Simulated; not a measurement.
All numbers below come from DFT PBE, scalar-relativistic, plane waves, PAW. Settings: cutoff 420 eV, Γ-centred meshes spaced at most about 0.3 Å⁻¹, and about 0.25 Å⁻¹ or finer for metals (2π included), Gaussian smearing. No spin polarisation in the final relaxations.

Each of these unrelaxed guesses is relaxed in cell and atoms within its symmetry. A guess keeps its type if space group and coordination stay and the shape of the cell changes little (axis ratios within about 15 %, angles within 6°); the volume may change.

1. AlHCl2

```
CELL_PARAMETERS angstrom
3.47932 0.00000 0.00000
0.00000 3.47932 0.00000
0.00000 0.00000 6.65318
ATOMIC_POSITIONS crystal
Al 0.00000 0.00000 0.00000
H 0.00000 0.00000 0.50000
Cl 0.50000 0.50000 0.22607
Cl 0.50000 0.50000 0.77393
```

2. CaSi3N2

```
CELL_PARAMETERS angstrom
2.32290 -4.99410 0.00000
2.32290 4.99410 0.00000
0.00000 0.00000 3.64569
ATOMIC_POSITIONS crystal
Ca 0.00000 0.00000 0.00000
Si 0.50000 0.50000 0.00000
Si 0.85690 0.14310 0.50000
Si 0.14310 0.85690 0.50000
N 0.65950 0.34050 0.50000
N 0.34050 0.65950 0.50000
```

3. Mg2Ge2N

```
CELL_PARAMETERS angstrom
3.97507 0.00000 0.00000
-1.98753 3.44251 0.00000
0.00000 0.00000 6.77682
ATOMIC_POSITIONS crystal
Mg 0.33333 0.66667 0.00000
Mg 0.00000 0.00000 0.50000
Ge 0.00000 0.00000 0.13265
Ge 0.00000 0.00000 0.86735
N 0.33333 0.66667 0.50000
```

4. Sc2Ta3O

```
CELL_PARAMETERS angstrom
2.61563 1.51013 4.29796
-2.61563 1.51013 4.29796
0.00000 -3.02027 4.29796
ATOMIC_POSITIONS crystal
Sc 0.12468 0.12468 0.12468
Sc 0.87532 0.87532 0.87532
Ta 0.00000 0.50000 0.50000
Ta 0.50000 0.50000 0.00000
Ta 0.50000 0.00000 0.50000
O 0.50000 0.50000 0.50000
```

5. Al3GaO6

```
CELL_PARAMETERS angstrom
2.66844 1.54063 4.85635
-2.66844 1.54063 4.85635
0.00000 -3.08125 4.85635
ATOMIC_POSITIONS crystal
Al 0.85216 0.85216 0.85216
Al 0.64784 0.64784 0.64784
Al 0.14784 0.14784 0.14784
Ga 0.35216 0.35216 0.35216
O 0.05668 0.44332 0.75000
O 0.75000 0.05668 0.44332
O 0.44332 0.75000 0.05668
O 0.94332 0.55668 0.25000
O 0.25000 0.94332 0.55668
O 0.55668 0.25000 0.94332
```

Question: Which guesses survive the relaxation?

Answer: Guesses 1 and 5 keep their type.

```csv
guess,kept,start group,end group,V start (Å³/atom),V end,"b/a and c/a, end over start",nearest neighbours start,nearest neighbours end
1,yes,P4/mmm,P4/mmm,20.1,15.8,"1.00, 1.02","Al 8, Cl 9, H 14","Al 8, Cl 9, H 14"
2,no,Cmmm,Cmmm,14.1,15.9,"0.88, 0.60","Ca 6, N 1, Si 1/6","Ca 8, N 3, Si 1/4"
3,no,P-6m2,P-6m2,18.5,19.7,"1.00, 1.72","Ge 1, Mg 5/6, N 3","Ge 4, Mg 3/6, N 3"
4,no,R-3m,R-3m,17.0,17.0,"1.00, 0.68","O 6, Sc 16, Ta 6","O 6, Sc 1, Ta 4"
5,yes,R3,R3,12.0,9.1,"1.00, 1.00","Al 6, Ga 6, O 4","Al 6, Ga 6, O 4"
```

Neighbours count within 15 % of an atom's shortest distance; end groups are read at 0.02 Å (0.05 Å in metals).

Spin–orbit coupling, which can matter for Ta, is left out. A magnetic state wasn't ruled out in cells without spin, among them Mg2Ge2N P-6m2. Cells relaxed within their symmetry can be saddle points.

In counts of neighbours, a slash parts the counts of unlike sites.

Cost: 5 of the runs behind this (PBE cell relaxation; inputs of 4 to 10 atoms) needed 13 s to 4.2 min of wall time each (median 82 s), on 1 to 4 threads of Intel Xeon at 2.7 GHz. Launch command of the longest: `dft run input.yaml --threads 1 --pin off --max-ram 2560MiB --backend cpu --events-out ev --progress --plain --runs-dir out`. The hosts were shared with other jobs. The program was a development build.
